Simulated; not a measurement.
All numbers below come from DFT PBE, scalar-relativistic, plane waves, PAW. Several structures of ScGa5N6 were relaxed, and the powder pattern of one of them was computed from 10° to 70° in 2θ (λ = 1.5406 Å; lines under 1 % are left out).

Cu Kα1 powder pattern (kinematic, no thermal factors).
```
2θ (°)  relative intensity
 13.82                   3
 29.87                   1
 35.97                 100
 40.65                   2
 41.51                  73
 42.30                  33
 60.16                  22
 60.77                  42
 66.78                   1
```

**Question.** Which structure gives it?
A. Space group P4/mmm (No. 123), tetragonal, a = 3.074 Å, c = 12.808 Å. Sc has 6 N at 2.17–2.24 Å, 4 Sc at 3.07 Å and 8 Ga at 3.10 Å; Ga on a site of symmetry 4mm has 6 N at 2.09–2.22 Å, 8 Ga at 3.02–3.07 Å and 4 Sc at 3.10 Å; N on a site of symmetry 4mm has 6 Ga at 2.09–2.17 Å; 5 more sites not described.
B. Space group Pmmm (No. 47), orthorhombic, a = 3.045 Å, b = 4.363 Å, c = 9.089 Å. Around Sc lie 6 N at 2.18–2.21 Å, 10 Ga at 3.04–3.08 Å and 2 Sc at 3.05 Å; Ga on a site of symmetry mm2 is surrounded by 6 N at 2.10–2.18 Å, 11 Ga at 3.01–3.06 Å and 1 Sc at 3.04 Å; N on a site of symmetry mm2 has 6 Ga at 2.13–2.18 Å; 5 more sites not described.
C. Space group P-3m1 (No. 164), trigonal, a = 3.059 Å, c = 14.853 Å. Sc has 6 N at 2.20 Å, 6 Sc at 3.06 Å and 6 Ga at 3.07 Å; Ga on a site of symmetry 3m is surrounded by 6 N at 2.14–2.15 Å, 9 Ga at 3.03–3.06 Å and 3 Sc at 3.07 Å; N on its first site has 3 Ga at 2.14 Å and 3 Sc at 2.20 Å; 4 more sites not described.

**Answer.** A. Its strongest line, at 2θ = 35.97°, has d = λ/(2 sin θ) = 2.495 Å and is the (1 0 3) reflection of the conventional P4/mmm cell with a = 3.074 Å, c = 12.808 Å. The others have their strongest lines at 42.0° (B); 41.9° (C).

The cells needn't be stable.
